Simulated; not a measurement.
The elements of this relaxed trial crystal are hidden behind letters.

```
lattice vectors (Å)
   6.0127    0.0000    0.0000
   0.0000    6.0127    0.0000
   0.0000    0.0000    6.0127
fractional positions
X 0.5000 0.5000 0.0000
X 0.0000 0.5000 0.5000
X 0.5000 0.0000 0.5000
X 0.0000 0.0000 0.0000
Z 0.0000 0.0000 0.5000
Z 0.5000 0.0000 0.0000
Z 0.0000 0.5000 0.0000
Q 0.5000 0.5000 0.5000
```

Level of theory: DFT PBE, scalar-relativistic, plane waves, PAW. Settings of the last relaxation (8-atom cell): 420 eV, 6×6×6 k points, Gaussian smearing of 0.02 eV, no spin polarisation.

| Property | Result |
| --- | --- |
| Space group | Pm-3m (No. 221) |
| Conventional cell | a = 6.013 Å |
| Volume per atom | 27.17 Å³ |
| Density | 5.68 g/cm³ |
| Energy over the elements | −0.418 eV/atom |
| Gap on the 6×6×6 mesh of the 8-atom cell | 0.27 eV |

Energies are uncorrected and count from the elements' standard states at the same level.

Question: X is a p-block element of period 5, Z is a p-block element of period 4 and Q is a p-block element of period 3. Which elements are they?

Answer: X = Sn, Z = Se, Q = S, so the formula is Sn4Se3S. Density times volume gives a mean mass of 5.68 × 27.17/1.6605 = 92.9 u per atom, and this set has 93.0 u. Sn on a site of symmetry 4/mmm is surrounded by 2 S at 3.01 Å and 4 Se at 3.01 Å; Se is surrounded by 6 Sn at 3.01 Å; S has 6 Sn at 3.01 Å; 1 more site not described. Other sets within the hints have nearly the same mass, so mass alone doesn't settle it; this one was computed.

Kohn–Sham gaps at this level usually fall short of measured ones. A structure relaxed within its symmetry needn't be a true minimum.

Wall-clock times with 8 atoms in the input, where recorded: PBE single point, 19 s; PBE cell relaxation, 3 min. They ran on one thread of Arm Neoverse N1. Launch command: `dft run input.yaml --threads 1 --pin off --max-ram 2560MiB --backend cpu --events-out ev --progress --plain --runs-dir out`. This isn't a like-for-like benchmark. The hosts were shared with other jobs. The program was a development build.
